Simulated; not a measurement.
Ga2PN, ordered on the zincblende lattice (Pmn2_1) with 8 atoms a cell: a relaxation of cell and atoms (PBE). It starts from a guessed cell.

```yaml
crystal:
  lattice:
    - [3.3273052169, 0.0, 0.0]
    - [0.0, 6.6546104339, 0.0]
    - [0.0, 0.0, 4.7055201639]
  atoms:
    - { symbol: "N", position: [0.0, 0.375, 0.0] }
    - { symbol: Ga, position: [0.5, 0.375, 0.25] }
    - { symbol: "N", position: [0.5, 0.625, 0.5] }
    - { symbol: Ga, position: [0.0, 0.625, 0.75] }
    - { symbol: P, position: [0.0, 0.875, 0.0] }
    - { symbol: Ga, position: [0.5, 0.875, 0.25] }
    - { symbol: P, position: [0.5, 0.125, 0.5] }
    - { symbol: Ga, position: [0.0, 0.125, 0.75] }
kpoints:
  mp_grid: { grid: [8, 4, 6] }
hamiltonian:
  xc: pbe
scf:
  occupations: { method: fermi_dirac, width: 0.02 }
relax:
  f_tol: 0.005
  cell: {}
```

The trajectory has 12 recorded frames, each with positions in Å and forces in eV/Å. The last, and any step after a large change of cell, is solved on a basis re-selected at its cell; pressure is positive in compression.

Step 1: energy 0.0 meV/atom from step 1, largest force component 4.658 eV/Å, pressure +42.88 GPa
```xyz
8
Lattice="3.3273 0.0000 0.0000 0.0000 6.6546 0.0000 0.0000 0.0000 4.7055" Properties=species:S:1:pos:R:3:forces:R:3 pbc="T T T"
N     0.0000    2.4955    0.0000    0.0000    0.4210   -0.1098
Ga    1.6637    2.4955    1.1764    0.0000    4.6583   -3.2158
N     1.6637    4.1591    2.3528    0.0000   -0.4210   -0.1098
Ga    0.0000    4.1591    3.5291    0.0000   -4.6583   -3.2158
P     0.0000    5.8228    0.0000    0.0000   -0.4607    0.2225
Ga    1.6637    5.8228    1.1764    0.0000   -4.6187    3.1031
P     1.6637    0.8318    2.3528    0.0000    0.4607    0.2225
Ga    0.0000    0.8318    3.5291    0.0000    4.6187    3.1031
```

Step 2: energy -592.8 meV/atom from step 1, largest force component 1.246 eV/Å, pressure +8.14 GPa
```xyz
8
Lattice="3.4914 0.0000 0.0000 0.0000 6.9551 0.0000 0.0000 0.0000 4.9211" Properties=species:S:1:pos:R:3:forces:R:3 pbc="T T T"
N     0.0000    2.6826    0.0119    0.0000    0.3404   -0.3961
Ga    1.7457    2.7548    1.1076    0.0000    0.9425   -0.5592
N     1.7457    4.2725    2.4724    0.0000   -0.3404   -0.3961
Ga    0.0000    4.2003    3.5682    0.0000   -0.9425   -0.5592
P     0.0000    6.0088   -0.0067    0.0000   -0.0519   -0.2864
Ga    1.7457    5.9418    1.3478    0.0000   -1.2457    1.2417
P     1.7457    0.9464    2.4539    0.0000    0.0519   -0.2864
Ga    0.0000    1.0134    3.8083    0.0000    1.2457    1.2417
```

Step 3: energy -650.1 meV/atom from step 1, largest force component 0.421 eV/Å, pressure +1.49 GPa
```xyz
8
Lattice="3.4923 0.0000 0.0000 0.0000 7.2019 0.0000 0.0000 0.0000 4.9336" Properties=species:S:1:pos:R:3:forces:R:3 pbc="T T T"
N     0.0000    2.8461   -0.0158    0.0000    0.0942   -0.1507
Ga    1.7461    2.8700    1.0726    0.0000    0.4211   -0.0970
N     1.7461    4.3557    2.4510    0.0000   -0.0942   -0.1507
Ga    0.0000    4.3319    3.5394    0.0000   -0.4211   -0.0970
P     0.0000    6.2195   -0.0284    0.0000    0.0656    0.0772
Ga    1.7461    6.0708    1.4384    0.0000   -0.3247    0.1704
P     1.7461    0.9823    2.4384    0.0000   -0.0656    0.0772
Ga    0.0000    1.1311    3.9052    0.0000    0.3247    0.1704
```

Step 4: energy -654.7 meV/atom from step 1, largest force component 0.146 eV/Å, pressure +0.25 GPa
```xyz
8
Lattice="3.5452 0.0000 0.0000 0.0000 7.1536 0.0000 0.0000 0.0000 4.9412" Properties=species:S:1:pos:R:3:forces:R:3 pbc="T T T"
N     0.0000    2.8545   -0.0162    0.0000   -0.0283   -0.1065
Ga    1.7726    2.8640    1.0470    0.0000    0.1463    0.1013
N     1.7726    4.2990    2.4544    0.0000    0.0283   -0.1065
Ga    0.0000    4.2896    3.5176    0.0000   -0.1463    0.1013
P     0.0000    6.1736   -0.0106    0.0000    0.0778   -0.0064
Ga    1.7726    6.0029    1.4504    0.0000    0.0157    0.0116
P     1.7726    0.9800    2.4600    0.0000   -0.0778   -0.0064
Ga    0.0000    1.1507    3.9209    0.0000   -0.0157    0.0116
```

Question: Estimate where the relaxation ends.

Answer:
Step 5: energy -655.2 meV/atom from step 1, largest force component 0.044 eV/Å, pressure -0.01 GPa
```xyz
8
Lattice="3.5394 0.0000 0.0000 0.0000 7.1837 0.0000 0.0000 0.0000 4.9411" Properties=species:S:1:pos:R:3:forces:R:3 pbc="T T T"
N     0.0000    2.8596   -0.0208    0.0000    0.0138   -0.0312
Ga    1.7697    2.8864    1.0552    0.0000    0.0210    0.0436
N     1.7697    4.3241    2.4498    0.0000   -0.0138   -0.0312
Ga    0.0000    4.2973    3.5258    0.0000   -0.0210    0.0436
P     0.0000    6.2040   -0.0148    0.0000   -0.0234    0.0000
Ga    1.7697    6.0312    1.4509    0.0000    0.0057   -0.0125
P     1.7697    0.9798    2.4557    0.0000    0.0234    0.0000
Ga    0.0000    1.1525    3.9215    0.0000   -0.0057   -0.0125
```

Step 6: energy -655.2 meV/atom from step 1, largest force component 0.007 eV/Å, pressure +0.01 GPa
```xyz
8
Lattice="3.5402 0.0000 0.0000 0.0000 7.1825 0.0000 0.0000 0.0000 4.9417" Properties=species:S:1:pos:R:3:forces:R:3 pbc="T T T"
N     0.0000    2.8586   -0.0224    0.0000   -0.0074    0.0057
Ga    1.7701    2.8881    1.0582    0.0000    0.0046   -0.0045
N     1.7701    4.3238    2.4485    0.0000    0.0074    0.0057
Ga    0.0000    4.2944    3.5291    0.0000   -0.0046   -0.0045
P     0.0000    6.2009   -0.0149    0.0000    0.0001   -0.0055
Ga    1.7701    6.0318    1.4499    0.0000   -0.0021    0.0043
P     1.7701    0.9816    2.4560    0.0000   -0.0001   -0.0055
Ga    0.0000    1.1507    3.9208    0.0000    0.0021    0.0043
```

Step 7 (rejected): energy -655.2 meV/atom from step 1, largest force component 0.011 eV/Å, pressure 0.00 GPa
```xyz
8
Lattice="3.5399 0.0000 0.0000 0.0000 7.1817 0.0000 0.0000 0.0000 4.9428" Properties=species:S:1:pos:R:3:forces:R:3 pbc="T T T"
N     0.0000    2.8570   -0.0211    0.0000    0.0109   -0.0085
Ga    1.7700    2.8893    1.0585    0.0000   -0.0052    0.0049
N     1.7700    4.3247    2.4503    0.0000   -0.0109   -0.0085
Ga    0.0000    4.2924    3.5299    0.0000    0.0052    0.0049
P     0.0000    6.1998   -0.0159    0.0000   -0.0049    0.0056
Ga    1.7700    6.0313    1.4500    0.0000    0.0040   -0.0020
P     1.7700    0.9819    2.4555    0.0000    0.0049    0.0056
Ga    0.0000    1.1504    3.9214    0.0000   -0.0040   -0.0020
```

Step 8: energy -655.3 meV/atom from step 1, largest force component 0.001 eV/Å, pressure 0.00 GPa
```xyz
8
Lattice="3.5402 0.0000 0.0000 0.0000 7.1822 0.0000 0.0000 0.0000 4.9423" Properties=species:S:1:pos:R:3:forces:R:3 pbc="T T T"
N     0.0000    2.8579   -0.0219    0.0000    0.0002    0.0001
Ga    1.7701    2.8888    1.0582    0.0000    0.0002   -0.0003
N     1.7701    4.3243    2.4492    0.0000   -0.0002    0.0001
Ga    0.0000    4.2934    3.5294    0.0000   -0.0002   -0.0003
P     0.0000    6.2001   -0.0153    0.0000    0.0001    0.0000
Ga    1.7701    6.0319    1.4502    0.0000    0.0008    0.0002
P     1.7701    0.9821    2.4559    0.0000   -0.0001    0.0000
Ga    0.0000    1.1504    3.9214    0.0000   -0.0008    0.0002
```

Step 9: energy -664.3 meV/atom from step 1, largest force component 0.007 eV/Å, pressure +0.73 GPa
```xyz
8
Lattice="3.5402 0.0000 0.0000 0.0000 7.1822 0.0000 0.0000 0.0000 4.9423" Properties=species:S:1:pos:R:3:forces:R:3 pbc="T T T"
N     0.0000    2.8579   -0.0219    0.0000    0.0041    0.0071
Ga    1.7701    2.8888    1.0582    0.0000   -0.0040   -0.0035
N     1.7701    4.3243    2.4492    0.0000   -0.0041    0.0071
Ga    0.0000    4.2934    3.5294    0.0000    0.0040   -0.0035
P     0.0000    6.2001   -0.0153    0.0000    0.0004   -0.0005
Ga    1.7701    6.0319    1.4502    0.0000    0.0068   -0.0030
P     1.7701    0.9821    2.4559    0.0000   -0.0004   -0.0005
Ga    0.0000    1.1504    3.9214    0.0000   -0.0068   -0.0030
```

Step 10: energy -664.4 meV/atom from step 1, largest force component 0.006 eV/Å, pressure -0.01 GPa
```xyz
8
Lattice="3.5495 0.0000 0.0000 0.0000 7.2011 0.0000 0.0000 0.0000 4.9500" Properties=species:S:1:pos:R:3:forces:R:3 pbc="T T T"
N     0.0000    2.8639   -0.0230    0.0000    0.0054    0.0032
Ga    1.7747    2.8958    1.0610    0.0000    0.0062   -0.0013
N     1.7747    4.3372    2.4520    0.0000   -0.0054    0.0032
Ga    0.0000    4.3053    3.5361    0.0000   -0.0062   -0.0013
P     0.0000    6.2169   -0.0144    0.0000   -0.0026    0.0021
Ga    1.7747    6.0482    1.4514    0.0000   -0.0035   -0.0039
P     1.7747    0.9842    2.4606    0.0000    0.0026    0.0021
Ga    0.0000    1.1529    3.9264    0.0000    0.0035   -0.0039
```

Step 11: energy -664.4 meV/atom from step 1, largest force component 0.002 eV/Å, pressure 0.00 GPa
```xyz
8
Lattice="3.5491 0.0000 0.0000 0.0000 7.2030 0.0000 0.0000 0.0000 4.9487" Properties=species:S:1:pos:R:3:forces:R:3 pbc="T T T"
N     0.0000    2.8653   -0.0225    0.0000   -0.0023   -0.0010
Ga    1.7745    2.8972    1.0608    0.0000    0.0003   -0.0002
N     1.7745    4.3377    2.4518    0.0000    0.0023   -0.0010
Ga    0.0000    4.3057    3.5351    0.0000   -0.0003   -0.0002
P     0.0000    6.2182   -0.0149    0.0000    0.0018    0.0013
Ga    1.7745    6.0492    1.4510    0.0000   -0.0008   -0.0002
P     1.7745    0.9847    2.4595    0.0000   -0.0018    0.0013
Ga    0.0000    1.1538    3.9254    0.0000    0.0008   -0.0002
```

Step 12: energy -664.5 meV/atom from step 1, largest force component 0.002 eV/Å, pressure 0.00 GPa
```xyz
8
Lattice="3.5491 0.0000 0.0000 0.0000 7.2030 0.0000 0.0000 0.0000 4.9487" Properties=species:S:1:pos:R:3:forces:R:3 pbc="T T T"
N     0.0000    2.8653   -0.0225    0.0000   -0.0022   -0.0010
Ga    1.7745    2.8972    1.0608    0.0000    0.0003   -0.0002
N     1.7745    4.3377    2.4518    0.0000    0.0022   -0.0010
Ga    0.0000    4.3057    3.5351    0.0000   -0.0003   -0.0002
P     0.0000    6.2182   -0.0149    0.0000    0.0017    0.0013
Ga    1.7745    6.0492    1.4510    0.0000   -0.0008   -0.0002
P     1.7745    0.9847    2.4595    0.0000   -0.0017    0.0013
Ga    0.0000    1.1538    3.9254    0.0000    0.0008   -0.0002
```

In 10 steps the volume changed by +21.4 %; between the first SCF and the last, each on a basis chosen for its cell, the energy fell by 665 meV an atom. Final cell: it is orthorhombic, Pmn2_1 (No. 31); conventional cell a = 3.549 Å, b = 7.203 Å, c = 4.949 Å, 15.81 Å³ an atom. N is surrounded by 4 Ga at 1.98–2.08 Å; Ga is surrounded by 3 N at 2.00–2.08 Å and 1 P at 2.37 Å; P is surrounded by 4 Ga at 2.31–2.37 Å; Ga is surrounded by 1 N at 1.98 Å and 3 P at 2.31–2.36 Å.

Run as `dft run input.yaml --threads 4 --pin off --max-ram 6451MiB --backend cpu --events-out ev --progress --plain --runs-dir out`. It took 75 s on 4 threads of Arm Neoverse V2, on a shared host; peak host memory 0.57 GiB.

The calculation is spin-unpolarised, and the structure need not be a phase that has been made.
